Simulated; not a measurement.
**Computed properties of Mg₂SO (ordering on zincblende)**

All numbers come from a plane-wave code. No spin polarisation. The prototype was imposed, so other structures may be more stable.

Mg₂SO, ordered on the zincblende lattice (R3m) with 4 atoms a cell, relaxed with r2SCAN. It is trigonal, R3m (No. 160); a = 3.594 Å, c = 18.089 Å in the conventional setting, 16.86 Å³ an atom. O has 4 Mg at 1.96–2.15 Å; S has 4 Mg at 2.34–2.43 Å; Mg has 3 O at 2.15 Å and 1 S at 2.43 Å; Mg has 1 O at 1.96 Å and 3 S at 2.34 Å.

Relaxed lattice by functional, symmetry kept:
```csv
functional,k mesh,a (Å),c (Å),volume (Å³/atom)
PBE,8×8×8,3.622,18.229,17.26
r2SCAN,8×8×8,3.594,18.089,16.86
```

On this one geometry the levels give:
```json
{"level": "PBE", "k mesh": "8×8×8", "gap (eV)": "1.31", "kind": "direct", "edges": "Γ", "least direct gap (eV)": "1.31", "rough cost": "11 core-seconds"}
{"level": "r2SCAN", "k mesh": "8×8×8", "gap (eV)": "1.85", "kind": "direct", "edges": "Γ", "least direct gap (eV)": "1.85", "rough cost": "20 core-seconds"}
{"level": "HSE06", "k mesh": "6×6×6", "gap (eV)": "2.36", "kind": "direct", "edges": "Γ", "least direct gap (eV)": "2.36", "rough cost": "4 core-minutes"}
{"level": "PBE0", "k mesh": "6×6×6", "gap (eV)": "3.05", "kind": "direct", "edges": "Γ", "least direct gap (eV)": "3.05", "rough cost": "4 core-minutes"}
```
PBE: smearing of 0.02 eV; the others have fixed occupations.
Wave cutoffs: 420 eV, 500 eV (r2SCAN).
Costs come from shared machines and give only the order; PBE's includes the band path. The runs had 2 threads of Arm Neoverse V2 (shared host).

HSE06 gives a direct gap of 2.36 eV at Γ.

r2SCAN covers 52 % of the step from PBE to HSE06, while HSE06 needs about 12 times r2SCAN's rough cost (on a coarser mesh). All these functionals give a gap of the same kind, direct.
